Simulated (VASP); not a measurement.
# Ti₂B: restarted molecular dynamics, 2 variants

Ti₂B, I4/mcm (no. 140), 12 atoms in the cell. PBE, molecular dynamics; PAW potentials Ti, B (PBE set).

| Restart from | Temperature at the end (K) | The same without a restart (K) | Potential energy at the end (eV/atom) | The same without a restart (eV/atom) | Electronic steps in the first step after the restart | Time (s) |
|---|---|---|---|---|---|---|
| CONTCAR with velocities, WAVECAR read | 538.0 | 538.0 | -7.70051 | -7.70052 | 6 | 184 |
| CONTCAR with velocities, no WAVECAR | 538.0 | 538.0 | -7.70051 | -7.70052 | 23 | 186 |

Limits: 60 fs of 12 atoms are too short for converged averages; the cell is only 4.7 Å across, so each atom moves in step with near copies of itself.

## Input of the first row

INCAR.step1:
```
GGA      = PE             # functional
PREC     = Normal         # precision mode
ENCUT    = 320            # plane-wave cutoff, eV
EDIFF    = 1E-6           # SCF threshold, eV
NELMIN   = 4            
NELM     = 60             # most SCF steps
ALGO     = Fast           # electronic algorithm
LREAL    = Auto         
LASPH    = True           # aspherical terms in the spheres
ISMEAR   = -1             # smearing method
SIGMA    = 0.05           # smearing width, eV
ISYM     = 0            
LWAVE    = True           # write WAVECAR
LCHARG   = False          # write CHGCAR
IBRION   = 0              # ionic algorithm
NSW      = 30             # ionic steps
POTIM    = 1.0            # step
TEBEG    = 600          
ISIF     = 2              # what is computed and relaxed
RANDOM_SEED= 802823 0 0   
MDALGO   = 2            
SMASS    = 0            
KPAR     = 2             
```

INCAR.step2, as INCAR.step1 but for:
```
- LWAVE = True
+ LWAVE = False
```

KPOINTS:
```
k-points
0
Gamma
  2 2 3
```

POSCAR.step1:
```
Ti2B
1.0
    5.6581380000      0.0000000000      0.0000000000
    0.0000000000      5.6581380000      0.0000000000
    0.0000000000      0.0000000000      4.7365300000
Ti B
8 4
Direct
    0.3356000000      0.1644000000      0.0000000000
    0.1644000000      0.3356000000      0.5000000000
    0.3356000000      0.8356000000      0.5000000000
    0.1644000000      0.6644000000      0.0000000000
    0.8356000000      0.6644000000      0.5000000000
    0.6644000000      0.8356000000      0.0000000000
    0.8356000000      0.3356000000      0.0000000000
    0.6644000000      0.1644000000      0.5000000000
    0.0000000000      0.0000000000      0.2500000000
    0.0000000000      0.0000000000      0.7500000000
    0.5000000000      0.5000000000      0.7500000000
    0.5000000000      0.5000000000      0.2500000000
```

Commands (each step's output is kept before the next begins):
```
cat potpaw_PBE.64/Ti/POTCAR potpaw_PBE.64/B/POTCAR > POTCAR
cp INCAR.step1 INCAR
cp POSCAR.step1 POSCAR
mpirun -np 2 vasp_std > vasp.out
cp CONTCAR POSCAR
cp INCAR.step2 INCAR
mpirun -np 2 vasp_std > vasp.out
```

Changes of the last row against the first:
```
(step 1)
- LWAVE = True
+ LWAVE = False
```

VASP 6.6.1 took 184 s on 2 cores (Intel Xeon 6975P-C (Granite Rapids)), a shared host.
